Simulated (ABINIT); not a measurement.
The system is Cu3N.

```
Cu N
1.0
     3.82000    0.00000    0.00000
     0.00000    3.82000    0.00000
     0.00000    0.00000    3.82000
Cu N
3 1
Direct
  0.50000 0.00000 0.00000
  0.00000 0.50000 0.00000
  0.00000 0.00000 0.50000
  0.00000 0.00000 0.00000
```

The cell was built by a generator and needn't be a form met in nature.

| Property | Result |
| --- | --- |
| Program | ABINIT 10.8.3 (patched build) |
| Task | relaxation of cell and atoms |
| Functional | LDA |
| Potentials or basis | PseudoDojo NC SR LDA v0.4.1 standard |
| Cutoff | 1252 eV |
| k mesh | 8 × 8 × 8 |
| Occupations | fermi-dirac, width 0.05 eV |
| Spin | no spin polarisation |

At the start: pressure -9.6 GPa; volume 13.94 Å³/atom.

Q: How do energy, volume and symmetry change on relaxing?

A: Over 4 steps the energy falls by 33.4 meV/atom and the volume is 12.91 Å³/atom (-7.4 %); space group Pm-3m (No. 221, to 0.05 Å).

The path:
```csv
step,energy change (eV),largest force (eV/Å),pressure (GPa),volume (Å³)
1,0.0000,0.0000,-9.62,55.74
2,-0.0813,0.0000,-6.34,54.12
3,-0.1326,0.0000,0.86,51.31
4,-0.1334,0.0000,-0.06,51.62
```

Final structure:
```
Cu N
1.0
     3.72343    0.00000    0.00000
     0.00000    3.72343    0.00000
     0.00000    0.00000    3.72343
Cu N
3 1
Direct
  0.50000 0.00000 0.00000
  0.00000 0.50000 0.00000
  0.00000 0.00000 0.50000
  0.00000 0.00000 0.00000
```

Caveat: the run has no spin polarisation.

The LDA cell relaxation behind this (4 atoms in its input) took 23 min on one thread of Intel Xeon Platinum 8375C (Ice Lake). Launch command: `abinit run.abi > log 2>&1`. The host was shared, so the time is rough.
